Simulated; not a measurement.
input.yaml

```yaml
crystal:
  lattice:
    - [0.0, 2.469906655, 2.469906655]
    - [2.469906655, 0.0, 2.469906655]
    - [2.469906655, 2.469906655, 0.0]
  atoms:
    - { symbol: Ni, position: [0.125, 0.125, 0.125], spin: 0.797, spin_axis: [0, 0, 1] }
    - { symbol: Ni, position: [0.875, 0.875, 0.875], spin: 0.797, spin_axis: [0, 0, 1] }
hamiltonian:
  xc: lda
  pseudopotentials:
    kind: paw_fr
    paw:
      Ni: "pseudopotentials/Ni.paw"
basis:
  ecutwfc: 420
  fft_grid_basis: typed
kpoints:
  mp_grid: { grid: [11, 11, 11], shift: [0, 0, 0] }
magnetization:
  noncollinear: true
  spin_orbit: true
scf:
  occupations: { method: fermi_dirac, width: 0.05 }
output:
  write_density: true
  write_potential: true
  elf: true
  volumetric_format: npy
```

and its output:

```
Warning: the record states the generating functional pbe (its physics header spells it `PBE`), which answers neither for hamiltonian.xc's functional nor for the lda family's — results may be inconsistent (PPs are generated against a specific XC)
Engine: dft, x86_64-unknown-linux-gnu
Pseudopotentials: kind: paw_fr
Pseudopotential: Ni, paw_fr, valence charge 18, recommended cutoff 420 eV (normal) 
Functional definition: SPW92
  exchange = slater_x
  correlation = pw_c
Crystal: 2 atoms, lattice volume = 30.135 Å³
Basis set: ecut = 420 eV, 609 PW (Γ)
Bands: 44, of which v1, the nominal top of the filled ones, is band 36 counted from 1 (35 counted from 0)
Symmetry: 8 space group operations + 8 with time reversal
Magnetic group: BNS 141.557 (UNI 1217), of the structure as read, at distance tolerance 3.1e-5 Å
k-points: 126 of 1331 (time reversal used)
Projection manifold: j_resolved (fully-relativistic pseudo-atomic orbitals)
Non-local potential: Ni, projectors of the file, l = 0: 3, l = 1: 4, l = 2: 6, l = 3: 2
PAW form: soft (Blöchl's): semilocal exchange-correlation on the pseudo side does not see the compensation charge
PAW frozen core: Ni, regenerated for the run's functional, and the local potential with it (the file was generated under x = pbe(κ = 0.804, μ = 0.2195149727645171), c = pbe(β = 0.06672455060314922))
PAW one-centre angular grid: Ni, 590 points (default); XC on 64 Gauss nodes
Initial density: superposition of atomic densities (chi_scale 0.1, normalization cell)
Starting moments: Σ|m| = 1.594 μB on 2 of 2 sites
Initial wavefunctions: pseudopotential atomic-orbital guess
Functional: x = slater, c = lda
SCF iter   1: F=—  HF=-11544.999253 eV  |F-HF|=—  |Δ(HF+E_count)|=         —  Δρ=9.76e-2  dr2=2.40e0  dr2_m=1.00e-2  ethr=3.10e-3  |M|=1.32e0 ∫|m|=1.37e0 μB  |m|>n=0.0e0 m-floor=0.0e0 τ_xc=0.0e0  β_m=0.30  ⟨swp⟩=8.3  Hψ=27936  notcnv=0  defer=24
spin=Noncollinear: Kerker preconditioning applied to the charge; magnetization (m_x, m_y, m_z) channels mix plain (no charge-response kernel on spin).
SCF iter   2: F=—  HF=-11544.760749 eV  |F-HF|=—  |Δ(HF+E_count)|=   2.39e-1  Δρ=3.09e-2  dr2=3.80e-1  dr2_m=2.32e-2  ethr=3.10e-3  |M|=1.44e0 ∫|m|=1.49e0 μB  |m|>n=0.0e0 m-floor=0.0e0 τ_xc=3.0e-21  β_m=1.00  ⟨swp⟩=2.3  Hψ=9549  notcnv=0  defer=235
SCF iter   3: F=—  HF=-11544.679765 eV  |F-HF|=—  |Δ(HF+E_count)|=   8.10e-2  Δρ=2.48e-2  dr2=2.70e-1  dr2_m=1.55e-3  ethr=1.06e-3  |M|=1.43e0 ∫|m|=1.52e0 μB  |m|>n=0.0e0 m-floor=0.0e0 τ_xc=4.1e-21  β_m=1.00  ⟨swp⟩=2.1  Hψ=5894  notcnv=0  defer=235
SCF iter   4: F=—  HF=-11544.562415 eV  |F-HF|=—  |Δ(HF+E_count)|=   1.17e-1  Δρ=1.62e-2  dr2=3.82e-2  dr2_m=1.12e-2  ethr=7.50e-4  |M|=1.52e0 ∫|m|=1.61e0 μB  |m|>n=0.0e0 m-floor=0.0e0 τ_xc=5.4e-21  β_m=1.00  ⟨swp⟩=3.0  Hψ=8965  notcnv=0  defer=235
SCF iter   5: F=—  HF=-11544.574475 eV  |F-HF|=—  |Δ(HF+E_count)|=   1.21e-2  Δρ=1.33e-2  dr2=2.75e-2  dr2_m=7.58e-4  ethr=1.06e-4  |M|=1.55e0 ∫|m|=1.64e0 μB  |m|>n=0.0e0 m-floor=0.0e0 τ_xc=6.9e-21  β_m=1.00  ⟨swp⟩=2.0  Hψ=6727  notcnv=0  defer=241
SCF iter   6: F=—  HF=-11544.583778 eV  |F-HF|=—  |Δ(HF+E_count)|=   9.30e-3  Δρ=2.37e-3  dr2=4.63e-4  dr2_m=1.51e-4  ethr=7.64e-5  |M|=1.55e0 ∫|m|=1.65e0 μB  |m|>n=0.0e0 m-floor=0.0e0 τ_xc=7.6e-21  β_m=0.30  ⟨swp⟩=2.0  Hψ=8599  notcnv=0  defer=241
Mixer restart at iter 6: flushing history
spin-set hold released at iteration 6 (site moments contracting): the magnetisation degrees of freedom join the quasi-Newton model from the next iteration; the mixer history was flushed
SCF iter   7: F=—  HF=-11544.588739 eV  |F-HF|=—  |Δ(HF+E_count)|=   4.96e-3  Δρ=2.26e-3  dr2=2.61e-4  dr2_m=3.54e-4  ethr=1.28e-6  |M|=1.56e0 ∫|m|=1.66e0 μB  |m|>n=0.0e0 m-floor=0.0e0 τ_xc=8.1e-21  β_m=0.65  ⟨swp⟩=2.0  Hψ=10304  notcnv=0  defer=239
SCF iter   8: F=—  HF=-11544.595127 eV  |F-HF|=—  |Δ(HF+E_count)|=   6.39e-3  Δρ=3.52e-3  dr2=2.26e-3  dr2_m=1.41e-4  ethr=7.26e-7  |M|=1.57e0 ∫|m|=1.68e0 μB  |m|>n=0.0e0 m-floor=0.0e0 τ_xc=9.1e-21  β_m=0.67  ⟨swp⟩=2.6  Hψ=10733  notcnv=0  defer=239
SCF iter   9: F=—  HF=-11544.594842 eV  |F-HF|=—  |Δ(HF+E_count)|=   2.85e-4  Δρ=1.67e-3  dr2=3.15e-4  dr2_m=1.92e-4  ethr=7.26e-7  |M|=1.58e0 ∫|m|=1.69e0 μB  |m|>n=0.0e0 m-floor=0.0e0 τ_xc=9.2e-21  β_m=0.66  ⟨swp⟩=2.1  Hψ=10712  notcnv=0  defer=228
SCF iter  10: F=—  HF=-11544.594847 eV  |F-HF|=—  |Δ(HF+E_count)|=   5.44e-6  Δρ=1.42e-3  dr2=2.94e-4  dr2_m=6.62e-5  ethr=7.26e-7  |M|=1.58e0 ∫|m|=1.69e0 μB  |m|>n=0.0e0 m-floor=0.0e0 τ_xc=9.2e-21  β_m=0.83  ⟨swp⟩=2.9  Hψ=7928  notcnv=0  defer=228
SCF iter  11: F=—  HF=-11544.594809 eV  |F-HF|=—  |Δ(HF+E_count)|=   3.87e-5  Δρ=3.62e-4  dr2=1.98e-5  dr2_m=1.55e-6  ethr=7.26e-7  |M|=1.58e0 ∫|m|=1.69e0 μB  |m|>n=0.0e0 m-floor=0.0e0 τ_xc=9.2e-21  β_m=0.72  ⟨swp⟩=2.0  Hψ=7592  notcnv=0  defer=228
SCF iter  12: F=—  HF=-11544.594800 eV  |F-HF|=—  |Δ(HF+E_count)|=   8.91e-6  Δρ=1.77e-5  dr2=5.17e-8  dr2_m=1.77e-8  ethr=2.78e-10  |M|=1.58e0 ∫|m|=1.69e0 μB  |m|>n=0.0e0 m-floor=0.0e0 τ_xc=9.2e-21  β_m=0.86  ⟨swp⟩=7.8  Hψ=25377  notcnv=0
SCF iter  13: F=-11544.594800 eV  HF=-11544.594800 eV  |F-HF|=7.82e-11  |Δ(HF+E_count)|=   1.86e-8  Δρ=3.87e-6  dr2=5.45e-9  dr2_m=1.23e-11  ethr=1.44e-10  |M|=1.58e0 ∫|m|=1.69e0 μB  |m|>n=0.0e0 m-floor=0.0e0 τ_xc=9.1e-21  ⟨swp⟩=4.0  Hψ=15995  notcnv=0
SCF 1 converged in 13 iterations: F = -11544.594800 eV  dr2 = 5.45e-9
SCF converged after 13 iterations
Magnetization: |M| = 1.5782 μB,  M = (+0.0000, -0.0000, +1.5782) μB
Absolute magnetization: 1.6913 μB (∫|m|, with the PAW one-centre terms)
  site 0: m = (+0.0000, -0.0000, +0.8051) μB, |m| = 0.8051 μB  (R = 0.88 Å)
  site 1: m = (-0.0000, +0.0000, +0.8051) μB, |m| = 0.8051 μB  (R = 0.88 Å)
Free energy (F): -11544.594800 eV
Harris-Foulkes:  -11544.594800 eV  (|F-HF|=7.82e-11)
Internal energy: -11544.568037 eV  (E = F + TS)
E sigma→0 (E₀):  -11544.581418 eV
Entropy (-TS):   -0.026763 eV (-13.381 meV/atom)
Fermi energy:    11.531404 eV
--- Per-component energies (eV) ---
  E_band       = -804.252459
  E_kinetic    = 566.395842
  E_local      = -8639.075618  (includes V_loc(G=0)·N_el)
  E_nonlocal   = 1281.823898
  E_hartree    = 3629.708303
  E_xc         = -166.605999
  E_vxc        = -215.636656  (∫ρ·V_xc dr)
  E_paw        = -3130.041168  (= ΣΔE_a)
  E_vpaw       = -1057.172644  (= ΣTr[D̂ρ^β])
  E_aug_tail   = 0.000870  (compensation charges beyond the density's cutoff)
  E_ewald      = -5087.646966
  E_core_change = 0.872800  (= ΣΔE_core)
  E_smearing   = -0.026763  (= −TS)
  E_closure    = 0.000000  (closes the sum)
  Σ components = -11544.594800   (vs F -11544.594800, Δ=0.00e0)
--- Band table (eV; the first three rows and the last of 126) ---
  k-point 0: bands = ["-91.6024", "-91.4578", "-90.6277", "-90.4792", "-53.7425", "-53.4771", "-53.4500", "-53.1820", "-51.7840", "-51.4924", "-51.3726", "-51.0838", "-51.0777", "-50.8480", "-50.7861", "-50.5477", "4.4110", "4.4787", "8.0245", "8.0263", "8.0584", "8.0897", "8.1260", "8.7260", "8.7297", "8.7690", "8.8082", "8.8408", "9.6872", "9.7158", "9.7542", "10.4490", "10.4891", "10.5231", "10.8329", "10.8342", "11.7054", "11.7061", "23.8410", "23.8980", "24.0293", "24.1657", "24.2198", "24.2610"]
  k-point 1: bands = ["-91.6002", "-91.4600", "-90.6255", "-90.4814", "-53.7393", "-53.4845", "-53.4439", "-53.1866", "-51.7797", "-51.4996", "-51.3658", "-51.0924", "-51.0711", "-50.8522", "-50.7791", "-50.5502", "4.5692", "4.6376", "7.9163", "7.9297", "8.0941", "8.2133", "8.2424", "8.6172", "8.6302", "8.8086", "8.9310", "8.9630", "9.6527", "9.7020", "9.7380", "10.4076", "10.4702", "10.5055", "10.8322", "10.8337", "11.7042", "11.7052", "21.4474", "21.6828", "22.9914", "23.0591", "23.2466", "23.3116"]
  k-point 2: bands = ["-91.5940", "-91.4662", "-90.6191", "-90.4878", "-53.7301", "-53.5008", "-53.4313", "-53.1997", "-51.7678", "-51.5171", "-51.3493", "-51.1079", "-51.0615", "-50.8602", "-50.7636", "-50.5572", "5.0317", "5.1037", "7.8464", "7.8620", "8.1228", "8.3483", "8.3832", "8.5450", "8.5590", "8.8387", "9.0731", "9.1137", "9.5204", "9.7119", "9.7339", "10.2397", "10.4771", "10.5039", "10.8236", "10.8260", "11.6941", "11.6962", "18.6790", "18.9417", "22.0490", "22.1196", "22.3008", "22.3686"]
  k-point 125: bands = ["-91.5315", "-91.5286", "-90.5549", "-90.5519", "-53.6286", "-53.6236", "-53.3264", "-53.3213", "-51.6391", "-51.6324", "-51.2682", "-51.2621", "-50.9300", "-50.9262", "-50.6522", "-50.6477", "7.5184", "7.5957", "8.1083", "8.1490", "8.1907", "8.2297", "8.8239", "8.8294", "8.9608", "8.9677", "9.3426", "9.4023", "9.4480", "9.4792", "10.2199", "10.2638", "10.8147", "10.8521", "11.6792", "11.7146", "12.6034", "12.6480", "13.0980", "13.1581", "15.3502", "15.4634", "16.2379", "16.3245"]
```

Launched by

```sh
dft run input.yaml --threads 2 --pin off --max-ram 5120MiB --backend cpu --events-out ev --progress --plain --runs-dir out
```

On 2 threads of Intel(R) Xeon(R) 6975P-C (Granite Rapids) (shared host) this took about 15 s of wall time and 29 s of CPU time.
